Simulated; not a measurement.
The calculation used DFT PBE, scalar-relativistic, plane waves, PAW. All cells share a 420 eV cutoff and Γ-centred k meshes spaced at most about 0.3 Å⁻¹ (about 0.25 or finer for metals, 2π included). No spin polarisation.

All energies are static (0 K, no zero-point motion).

Compare these two cells of Zr3AlN4, each relaxed at this level.

A.

```yaml
crystal:
  lattice:
    - [3.14016, 0.00000, 0.00000]
    - [0.00000, 4.51269, 0.00000]
    - [0.00000, 0.00000, 6.43329]
  atoms:
    - { symbol: Zr, position: [0.50000, 0.50000, 0.25128] }
    - { symbol: Zr, position: [0.00000, 0.00000, 0.50000] }
    - { symbol: Zr, position: [0.50000, 0.50000, 0.74872] }
    - { symbol: Al, position: [0.00000, 0.00000, 0.00000] }
    - { symbol: N, position: [0.00000, 0.50000, 0.50000] }
    - { symbol: N, position: [0.50000, 0.00000, 0.78285] }
    - { symbol: N, position: [0.00000, 0.50000, 0.00000] }
    - { symbol: N, position: [0.50000, 0.00000, 0.21715] }
```

B.

```yaml
crystal:
  lattice:
    - [1.57948, 0.91191, 10.47460]
    - [-1.57948, 0.91191, 10.47460]
    - [0.00000, -1.82382, 10.47460]
  atoms:
    - { symbol: Zr, position: [0.50000, 0.50000, 0.50000] }
    - { symbol: Zr, position: [0.25187, 0.25187, 0.25187] }
    - { symbol: Zr, position: [0.74813, 0.74813, 0.74813] }
    - { symbol: Al, position: [0.00000, 0.00000, 0.00000] }
    - { symbol: N, position: [0.87685, 0.87685, 0.87685] }
    - { symbol: N, position: [0.12315, 0.12315, 0.12315] }
    - { symbol: N, position: [0.63121, 0.63121, 0.63121] }
    - { symbol: N, position: [0.36879, 0.36879, 0.36879] }
```

**Question.** Which arrangement of the elements on these sites is preferred, and by what margin?

**Answer.** B is lower, by 18 meV/atom. The two share one framework of sites and differ in which element sits where. A has Zr and Al ordered on rock salt sites, space group Pmmm (No. 47), 11.4 Å³/atom and no gap on its mesh; B has Zr and Al ordered on rock salt sites, space group R-3m (No. 166), 11.3 Å³/atom and no gap. Counting N atoms around Al and Zr (those within 1.25 times the shortest such distance or 1.15 times the sum of covalent radii, 1.27 where that leaves under three), A and B both have Zr 6, Al 6. In A, Zr on a site of symmetry mm2 is surrounded by 6 N at 2.24–2.27 Å, 8 Zr at 3.14–3.23 Å and 4 Al at 3.19 Å; Al has 4 N at 2.10 Å, 2 N at 2.26 Å, 2 Al at 3.14 Å and 10 Zr at 3.19–3.22 Å; around N on a site of symmetry mmm lie 6 Zr at 2.24–2.26 Å; 3 more sites not described. In B, Zr on a site of symmetry -3m is surrounded by 6 N at 2.28 Å and 12 Zr at 3.16–3.24 Å; Al is surrounded by 6 N at 2.14 Å, 6 Zr at 3.14 Å and 6 Al at 3.16 Å; N on its first site has 6 Zr at 2.25–2.28 Å; 2 more sites not described. Both come from invented guesses.

For metals, differences of a few meV/atom aren't resolved. Cells relaxed within their symmetry can be saddle points.
